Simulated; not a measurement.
Theory: DFT PBE, scalar-relativistic, plane waves, PAW. All cells share a 420 eV cutoff and Γ-centred k meshes spaced about 0.3 Å⁻¹ or finer (0.25 for metals, 2π included). No spin polarisation.

These are static total energies at zero pressure.

Compare these two cells of Si4W, each relaxed at this level.

A.

```cif
data_structure
_symmetry_space_group_name_H-M 'Ccce:1'
_symmetry_Int_Tables_number 68
_cell_length_a 6.3044
_cell_length_b 7.5662
_cell_length_c 6.2378
_cell_angle_alpha 90.000
_cell_angle_beta 90.000
_cell_angle_gamma 90.000
_cell_volume 297.54
loop_
_atom_site_label
_atom_site_type_symbol
_atom_site_symmetry_multiplicity
_atom_site_Wyckoff_symbol
_atom_site_fract_x
_atom_site_fract_y
_atom_site_fract_z
_atom_site_occupancy
Si1 Si 16 i 0.63260 0.12866 0.14056 1
W1 W 4 a 0.00000 0.00000 0.00000 1
```

B.

```cif
data_structure
_symmetry_space_group_name_H-M 'I4/mmm'
_symmetry_Int_Tables_number 139
_cell_length_a 3.3294
_cell_length_b 3.3294
_cell_length_c 12.7059
_cell_angle_alpha 90.000
_cell_angle_beta 90.000
_cell_angle_gamma 90.000
_cell_volume 140.84
loop_
_atom_site_label
_atom_site_type_symbol
_atom_site_symmetry_multiplicity
_atom_site_Wyckoff_symbol
_atom_site_fract_x
_atom_site_fract_y
_atom_site_fract_z
_atom_site_occupancy
Si1 Si 4 e 0.00000 0.00000 0.21064 1
Si2 Si 4 e 0.00000 0.00000 0.40196 1
W1 W 2 a 0.00000 0.00000 0.00000 1
```

Question: Which form is favoured at zero pressure, and by what margin per atom?

Answer: A is lower, by 96 meV/atom. A has space group Ccce (No. 68), 14.9 Å³/atom and no gap on its mesh; B has space group I4/mmm (No. 139), 14.1 Å³/atom and no gap. Counting Si atoms around W (those within 1.25 times the shortest such distance or 1.15 times the sum of covalent radii, 1.27 where that leaves under three; a plus sign parts nearer from farther groups), A has W 8+4 and B has W 10. A holds Si–Si nets (shortest 2.36 Å); B holds Si–Si bonds in all directions (shortest 2.43 Å). The lower one is the more open, so pressure narrows the difference. Even the lower one lies +0.07 eV/atom against the reference forms of the elements (uncorrected), so neither is stable at this level. Both come from trial cells of a structure search.

These runs have no spin–orbit coupling, which can matter for W. With atoms moved at random, A came back. B had no clear such test and can be a saddle point.

Wall times, where recorded: PBE cell relaxation (2 runs, 5 to 10 atoms), 71 to 97 s each on one thread; PBE phonon run, 5.7 min on 3 threads. They ran on Arm Neoverse V2. Launch command of the longest: `dft run input.yaml --threads 3 --pin off --max-ram 7680MiB --backend cpu --events-out ev --progress --plain --runs-dir out`. The times give a sense of scale, and aren't a controlled comparison. The hosts were shared, so the times are rough. The program was a development build.
